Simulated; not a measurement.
## VAs, settings compared

The command:

```bash
dft run input.yaml --threads 1 --pin off --max-ram 2560MiB --backend cpu --events-out ev --progress --plain --runs-dir out
```

Input:

```yaml
crystal:
  lattice:
    - [2.84333928, 2.84333928, 0.0]
    - [-2.84333928, 2.84333928, 0.0]
    - [0.0, 0.0, 5.68667856]
  atoms:
    - { symbol: V, position: [0.0, 0.0, 0.0], spin: 2.1 }
    - { symbol: V, position: [0.5, 0.5, 0.5], spin: 2.2 }
    - { symbol: As, position: [0.5, 0.0, 0.25], spin: -0.3 }
    - { symbol: As, position: [0.0, 0.5, 0.75], spin: -0.3 }
kpoints:
  mp_grid: { grid: [5, 5, 3], shift: [0, 0, 0] }
magnetization:
  spin_polarized: true
scf:
  occupations: { method: fermi_dirac, width: 0.0233 }
hamiltonian:
  pseudopotentials: { kind: paw }
  xc: lda
  hubbard:
    projectors: all-electron-ortho-atomic
    sites: [{ species: V, l: d, u_eff: 5.74 }]
basis:
  ecutwfc: 420
output:
  forces: true
  stress: true
  eigenvalues: true
  write_density: true
  write_potential: true
  elf: true
  volumetric_format: npy
```

Origin of the cell: a known structure type with other elements, at an estimated volume, so it need not be a known compound.

Output of this run (shortened):

```
V: projections on atomic orbitals take those of the free atom [Ne] 3s2 3p6 3d3 4s2, of charge +0.00 (hamiltonian.pseudopotentials.projection_atoms); the dataset's partial waves leave at most […]
As: projections on atomic orbitals take those of the free atom [Ar] 3d10 4s2 4p3, of charge +0.00 (hamiltonian.pseudopotentials.projection_atoms); the dataset's partial waves leave at most 1. […]
Pseudopotentials: kind: paw
Pseudopotential: V, paw, valence charge 13, recommended cutoff 420 eV (normal), V.paw
Pseudopotential: As, paw, valence charge 15, recommended cutoff 420 eV (normal), As.paw
Functional definition: SPW92
  exchange = slater_x
  correlation = pw_c
Crystal: 4 atoms, lattice volume = 91.949 Å³
Basis set: ecut = 420 eV, 1827 PW (Γ)
Bands: 37, of which v1, the nominal top of the filled ones, is band 28 counted from 1 (27 counted from 0)
Symmetry: 8 space group operations
Space group: P-4m2 (ITA 115), of the structure as read, at distance tolerance 4.5e-5 Å
Magnetic group: BNS 115.283 (UNI 943), of the structure as read, at distance tolerance 4.5e-5 Å
[… 8 lines left out …]
Initial density: superposition of atomic densities (chi_scale 0.1, normalization cell)
Starting moments: Σ|m| = 4.9 μB on 4 of 4 sites
Functional: x = slater, c = lda
SCF iter   1: F=—  HF=-15256.983797 eV  Δρ=3.33e-2  dr2=2.53e0  dr2_m=4.09e-1  M=4.000 μB ∫|m|=5.348 μB
SCF iter   2: F=—  HF=-15257.266748 eV  Δρ=1.96e-2  dr2=1.03e0  dr2_m=9.70e-2  M=4.000 μB ∫|m|=5.950 μB  defer=56
SCF iter   3: F=—  HF=-15257.532002 eV  Δρ=1.58e-2  dr2=6.77e-1  dr2_m=2.64e-2  M=4.086 μB ∫|m|=6.190 μB  defer=57
SCF iter   4: F=—  HF=-15257.746572 eV  Δρ=1.11e-2  dr2=3.28e-1  dr2_m=1.25e-2  M=4.131 μB ∫|m|=6.169 μB  defer=57
SCF iter   5: F=—  HF=-15257.924706 eV  Δρ=9.98e-3  dr2=1.34e-1  dr2_m=1.32e-2  M=4.142 μB ∫|m|=6.018 μB  defer=57
[… 13 lines left out …]
SCF iter  19: F=—  HF=-15258.493817 eV  Δρ=7.17e-5  dr2=7.40e-6  dr2_m=9.77e-7  M=4.000 μB ∫|m|=5.384 μB  defer=56
SCF iter  20: F=—  HF=-15258.493860 eV  Δρ=3.25e-5  dr2=1.99e-6  dr2_m=1.26e-7  M=4.000 μB ∫|m|=5.384 μB  defer=56
SCF iter  21: F=—  HF=-15258.493864 eV  Δρ=1.72e-5  dr2=5.34e-7  dr2_m=4.29e-8  M=4.000 μB ∫|m|=5.385 μB  defer=54
SCF iter  22: F=-15258.493864 eV  HF=-15258.493864 eV  Δρ=4.76e-6  dr2=4.16e-8  dr2_m=3.09e-9  M=4.000 μB ∫|m|=5.385 μB
SCF iter  23: F=-15258.493864 eV  HF=-15258.493864 eV  Δρ=1.21e-6  dr2=1.77e-9  dr2_m=3.26e-10  M=4.000 μB ∫|m|=5.385 μB
an SCF along what the orbitals of the run's state read of its open shells (or to have them read: on a GPU, or by another smearing), with 7 of the crystal's symmetry operations given up (38 k- […]
SCF converged after 2 iterations
Stability not told: the SCF's own minimisation came to no verdict on its close; the lowest value that the minimisation read is 3.7e-2 (residual 1.2e-2): no lower mode is shown, and none is ruled out
Magnetization: 4.0956 μB (30.0478 up, 25.9522 down)
Absolute magnetization: 5.9155 μB (∫|ρ↑−ρ↓|, with the PAW one-centre terms)
Spin contamination: 0.7888 ħ² per cell (⟨S²⟩ above its minimum at these occupations)
Per-site moments (μB) at R_I (Å): [(2.198215, 1.015742), (2.198217, 1.015742), (-0.288079, 1.015742), (-0.288076, 1.015742)]
Free energy (F): -15258.604488 eV
Harris-Foulkes:  -15258.604488 eV  (|F-HF|=1.80e-9)
Internal energy: -15258.601823 eV  (E = F + TS)
E sigma→0 (E₀):  -15258.603155 eV
Entropy (-TS):   -0.002665 eV (-0.666 meV/atom)
Fermi energy:    7.682619 eV
--- Per-component energies (eV) ---
  E_band       = -1005.227127
  E_kinetic    = 876.186037
  E_local      = -6619.895480  (includes V_loc(G=0)·N_el)
  E_nonlocal   = -1403.109398
  E_hartree    = 3291.402998
  E_xc         = -412.655972
  E_vxc        = -483.803975  (∫ρ·V_xc dr)
  E_hubbard    = 5.683534  (on-site DFT+U / exact-exchange correction)
  E_vhub       = -9.075713  (the Hubbard potential's part of the band-sum identity)
  E_paw        = -5634.902517  (= ΣΔE_a)
  E_vpaw       = 51.664984  (= ΣTr[D̂ρ^β])
  E_aug_tail   = 0.000510  (compensation charges beyond the density's cutoff)
  E_ewald      = -5366.154294
  E_core_change = 4.842760  (= ΣΔE_core)
[… 4 lines left out …]
  atom   1  V     -0.219578     0.219578     0.274273
  atom   2  V      0.219577    -0.219577     0.274221
  atom   3  As    -0.148943     0.148943    -0.274260
  atom   4  As     0.148942    -0.148942    -0.274238
  max |Σ_I F_I| component: 3.87e-6 eV/Å
--- Stress (GPa, compression-positive) ---
        4.963761       0.390387      -0.000008
        0.390387       4.963761       0.000008
       -0.000008       0.000008       5.467827
  P = ⅓ Tr σ = 5.1318 GPa (51.318 kbar)
Occupation matrices written to <dir>
```

The same input was run again with these changes:

1. `hamiltonian.pseudopotentials` { kind: paw } → { kind: paw, source: jth }; `crystal.symmetry` default → { detect: false }; `basis.ecutwfc` 420 → "350 eV"
2. `scf.n_extra_bands` default → 1; `scf.algorithm` default → direct_min
3. `scf.initial_density.chi_scale` default → 0.0; `hamiltonian.hubbard` { projectors: all-electron-ortho-atomic, sites: [{ species: V, l: d, u_eff: 5.74 }] } → { sites: [{ species: V, l: d, u_eff: 6.0 }], double_counting: fll }
4. `scf.n_extra_bands` default → 16

| run | end | SCF iterations | P (GPa) | max force component (eV/Å) | moment (μB) | ΔE(σ→0) (meV/atom) |
| --- | --- | --- | --- | --- | --- | --- |
| base | converged | 37 | 5.13 | 0.274 | 4.10 | 0 |
| 1 | converged | 40 | 5.35 | 0.275 | 4.10 | – |
| 2 | input refused | 0 | – | – | – | – |
| 3 | cut by time | 56 | – | – | – | – |
| 4 | converged | 40 | 5.13 | 0.274 | 4.10 | 0.00 |

Energies are compared only where functional, datasets, charge and starting cell are the same.

Not properties of the system: run 1 (too coarse or loose: `basis.ecutwfc` = "350 eV").

Caveats of the base run: one start, so the magnetic state may not be the lowest; the k mesh is coarse if the cell is a metal.

Run 1: the cutoff lies below the datasets' advice.

The base run ran for 3.8 min on 1 thread of Intel(R) Xeon(R) Platinum 8259CL CPU @ 2.50GHz (Skylake/Cascade Lake), with other jobs on the host, peak memory 0.96 GiB, from the program's own first density.
